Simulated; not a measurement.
Crystal: Lu2Se3.

```xyz
5
Lattice="4.0506 0.0000 0.0000 -2.0253 3.5079 0.0000 0.0000 0.0000 10.6052" Properties=species:S:1:pos:R:3 pbc="T T T"
Lu    2.0253    1.1693    1.8579
Lu    0.0000    2.3386    8.7473
Se    2.0253    1.1693    7.3811
Se    0.0000    2.3386    3.2241
Se    0.0000    0.0000    0.0000
```

The cell was built by a generator and needn't be a form met in nature.

Program: an electronic-structure code. Alike in all runs: task band structure; potentials or basis built-in PAW; no spin polarisation; cell as given; k mesh 6 × 6 × 3; cutoff (eV) 420; smearing fermi-dirac 0.05 eV.

Q: Order these runs on this cell by their pressure, lowest first.
A. level PBEsol
B. level RPBE
C. level LDA

A: C (-4.3 GPa), A (-2.4 GPa), B (1.8 GPa).

Caveats: the PAW data sets come from PBE, with cores solved anew for the run's functional, which leaves a small shift of forces and pressure; this functional lacks dispersion, which binds the layers, so the pressure and a relaxed spacing across them are unreliable (some runs).

Runs at the PBE level aren't shown here.

Wall-clock times with 5 atoms in the input: RPBE band structure, 33 s; LDA band structure, 33 s; PBEsol band structure, 34 s. They ran on 2 threads of Arm Neoverse N1. The times give a sense of scale, and aren't a controlled comparison. The hosts were shared with other jobs. The program was a development build.
